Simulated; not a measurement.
Level of theory: DFT PBE, scalar-relativistic, plane waves, PAW. Settings: cutoff 420 eV, Γ-centred meshes spaced at most about 0.3 Å⁻¹, and about 0.25 Å⁻¹ or finer for metals (2π included), Gaussian smearing. No spin polarisation.

These are static total energies at zero pressure.

Two forms of Li₅Ge₂N were relaxed alike.

A.

Space group Immm (No. 71). a = 3.740 Å, b = 7.041 Å, c = 10.034 Å, α = 90.00°, β = 90.00°, γ = 90.00°
```tsv
atom	site	symmetry	x	y	z
Li	8l	m..	0.0000	0.8103	0.1330
Li	2b	mmm	0.5000	0.0000	0.0000
Ge	4i	mm2	0.5000	0.5000	0.8807
N	2a	mmm	0.0000	0.0000	0.0000
```

B.

Space group Pm (No. 6). a = 4.679 Å, b = 2.951 Å, c = 8.560 Å, α = 90.00°, β = 99.17°, γ = 90.00°
```tsv
atom	site	symmetry	x	y	z
Li	1a	m	0.8427	0.0000	0.3352
Li	1b	m	0.1340	0.5000	0.9270
Li	1b	m	0.3642	0.5000	0.4415
Li	1a	m	0.4634	0.0000	0.7166
Li	1a	m	0.7376	0.0000	0.0464
Ge	1b	m	0.9264	0.5000	0.6215
Ge	1a	m	0.2846	0.0000	0.1759
N	1b	m	0.0031	0.5000	0.1538
```

Problem. Which form is favoured at zero pressure, and by what margin per atom?

Solution. B is lower, by 83 meV/atom. A has space group Immm (No. 71), 16.5 Å³/atom and no gap on its mesh; B has space group Pm (No. 6), 14.6 Å³/atom and no gap. Counting Ge or Li atoms around N (for each partner element, those within 1.25 times its shortest distance or 1.15 times the sum of covalent radii, where it is the nearest in units of that sum or under 1.3), A has N 6 and B has N 7. A holds Ge–Ge pairs (shortest 2.39 Å); in B the shortest Ge–Ge distance is 2.95 Å, near bonding range too. The denser one is the lower, and pressure would at first widen the difference. Both come from invented guesses.

Cells relaxed within their symmetry can be saddle points.
